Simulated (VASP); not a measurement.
Crystal: ZrO2, a slab with vacuum.

```
CELL_PARAMETERS angstrom
3.13090 0.00000 0.00000
-1.56545 2.71144 0.00000
0.00000 0.00000 29.69126
ATOMIC_POSITIONS crystal
Zr 0.33333 0.66667 0.30312
O 0.66667 0.33333 0.34205
O 0.66667 0.33333 0.26419
```

The cell was built by a generator and needn't be a form met in nature.

Program: VASP 6.6.1. Alike in all runs: task single point; no spin polarisation; cell as given; cutoff (eV) 520; smearing gaussian 0.01 eV.

Question: Order these runs on this cell by their band gap on the k mesh, lowest first.
A. level r2SCAN; potentials or basis VASP PAW PBE potentials, release 64 (Zr_sv, O); k mesh 12 × 12 × 1
B. level LDA; potentials or basis VASP PAW LDA potentials, release 64 (Zr_sv, O); k mesh 12 × 12 × 1
C. level HSE06; potentials or basis VASP PAW PBE potentials, release 64 (Zr_sv, O); k mesh 6 × 6 × 1; exchange at q = 0 truncated; grid for exact exchange (PRECFOCK) Normal; screening parameter 0.2079 1/A

Answer: B (1.60 eV), A (2.13 eV), C (3.15 eV).

A k mesh can miss the band edges.

Not every run made on this cell is shown here.

Wall time of the runs with 3 atoms in the input: LDA single point, 2 min; r2SCAN single point, 4.4 min; HSE06 single point, 33 min. They ran on one MPI rank of Intel Xeon 6975P-C (Granite Rapids). The times give a sense of scale, and aren't a controlled comparison. The hosts were shared with other jobs, which can slow a run.
